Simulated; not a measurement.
**PtS (NiAs-type structure)**

Computed with an electronic-structure code (plane waves, PAW, 420 eV cutoff): PBE, scalar-relativistic, collinear spin, 10×10×6 k-mesh, Gaussian smearing of 0.05 eV. The datasets are the program's generated set soft_2.

```cif
data_structure
_symmetry_space_group_name_H-M 'P6_3/mmc'
_symmetry_Int_Tables_number 194
_cell_length_a 3.7389
_cell_length_b 3.7389
_cell_length_c 5.5710
_cell_angle_alpha 90.000
_cell_angle_beta 90.000
_cell_angle_gamma 120.000
_cell_volume 67.45
loop_
_atom_site_label
_atom_site_type_symbol
_atom_site_symmetry_multiplicity
_atom_site_Wyckoff_symbol
_atom_site_fract_x
_atom_site_fract_y
_atom_site_fract_z
_atom_site_occupancy
Pt1 Pt 2 a 0.00000 0.00000 0.00000 1
S1 S 2 c 0.33333 0.66667 0.25000 1
```

The structure was built from a prototype; whether the compound forms in it isn't claimed.

Magnetic state: non-magnetic, site spin moments none.

The cell above was scaled in volume, and shape and atoms were relaxed at each volume within its symmetry. Energies are counted from the cell above.

Cell and atoms are those of this level's equilibrium.

```tsv
V (Å³/atom)	ΔE (meV/atom)	P (GPa)
15.93	25.7	9.4
16.19	13.2	6.5
16.52	3.2	3.1
16.86	0.0	0.0
17.20	2.9	-2.7
17.54	11.3	-5.1
18.04	32.5	-8.2
18.55	62.6	-10.7
```

(1) What do the points give for the equilibrium volume, the bulk modulus and its pressure derivative (third-order Birch–Murnaghan)?

Answer:

(1) V0 = 16.86 Å³/atom, B0 = 144 GPa, B0′ = 5.1.

B0·V0 = 144.2 GPa × 16.86 Å³ = 15.17 eV/atom sets the scale: near the minimum ΔE ≈ ½ B0 V0 x², with x = V/V0 − 1, and a pressure of 1.4 GPa squeezes the volume by about 1 %. At the ends of the curve: x = −5.5 % predicts 22.9 meV/atom and the run gives 25.7; x = +10.0 % predicts 76.0 meV/atom and the run gives 62.6. Compression costs more and expansion less than the parabola says, since the crystal stiffens as it shrinks; B0′ measures that.

Scalar-relativistic only: spin–orbit splittings of the heavy atoms' levels are missing. The run is a metal.

Time and hardware: 8 of the runs behind this (inputs of 4 atoms) needed 5.4 to 16 s of wall time each (median 6.7 s), on 2 threads of AMD EPYC 9R45 (Zen 5). Launch command: `dft run input.yaml --threads 2 --pin off --max-ram 2662MiB --backend cpu --events-out ev --progress --plain --runs-dir out`. The hosts were shared with other jobs. The program was a development build.
